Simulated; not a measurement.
Computed with an electronic-structure code, DFT PBE, scalar-relativistic, plane waves, PAW. All cells share a 420 eV cutoff and Γ-centred k meshes spaced at most about 0.3 Å⁻¹ (2π included). No spin polarisation in the final relaxations.

All energies are static (0 K, no zero-point motion). All come from trial cells, and lower structures may exist.

**Question.** Which of these relaxed structures of SrBr₂ is the lowest in energy?
A.

```xyz
6
Lattice="5.0290 0.0000 0.0000 0.0000 5.0290 0.0000 0.0000 0.0000 7.8361" Properties=species:S:1:pos:R:3 pbc="T T T"
Sr    0.0000    2.5145    5.9674
Sr    2.5145    0.0000    1.8687
Br    0.0000    0.0000    0.0000
Br    2.5145    2.5145    0.0000
Br    0.0000    2.5145    2.9391
Br    2.5145    0.0000    4.8969
```

B.

```xyz
12
Lattice="15.6218 0.0000 0.0000 0.0000 3.7199 3.7031 0.0000 -3.7199 3.7031" Properties=species:S:1:pos:R:3 pbc="T T T"
Sr    2.0698    0.9280    2.1753
Sr    9.8807   -0.9280    5.8783
Sr   13.5520   -0.9280    2.1753
Sr    5.7411    0.9280    5.8783
Br    4.1746    2.8098    4.0274
Br   11.4472   -2.8098    4.0274
Br    3.6363   -0.9102    4.0274
Br   11.9855    0.9102    4.0274
Br   14.9100   -1.9394    4.8958
Br    7.0991   -1.7805    4.8958
Br    0.7118    1.9394    4.8958
Br    8.5227    1.7805    4.8958
```

**Answer.** B. It has space group Aea2 (No. 41); the next, A, with space group P4/nmm (No. 129), lies 33 meV/atom higher. Counting Br atoms around Sr (those within 1.25 times the shortest such distance or 1.15 times the sum of covalent radii; a plus sign parts nearer from farther groups), the lowest has Sr 7 and the next has Sr 5+4.

Cells relaxed within their symmetry can be saddle points. The Aea2 cell of SrBr2 came from shaking the P4/nmm one. The part of the Crystallography Open Database at hand lists SrBr2 in space groups No. 62, 85; no cell shown has one of them. Some candidate types were left out of the draw beforehand, so a known form may be missing.

Time and hardware: of two of the runs behind this (PBE cell relaxation; inputs of 6 to 12 atoms), the shorter took 44 s of wall time and the longer 84 s, on one thread of Arm Neoverse V1. Launch command: `dft run input.yaml --threads 1 --pin off --max-ram 2048MiB --backend cpu --events-out ev --progress --plain --runs-dir out`. The hosts were shared, and the program was a development build.
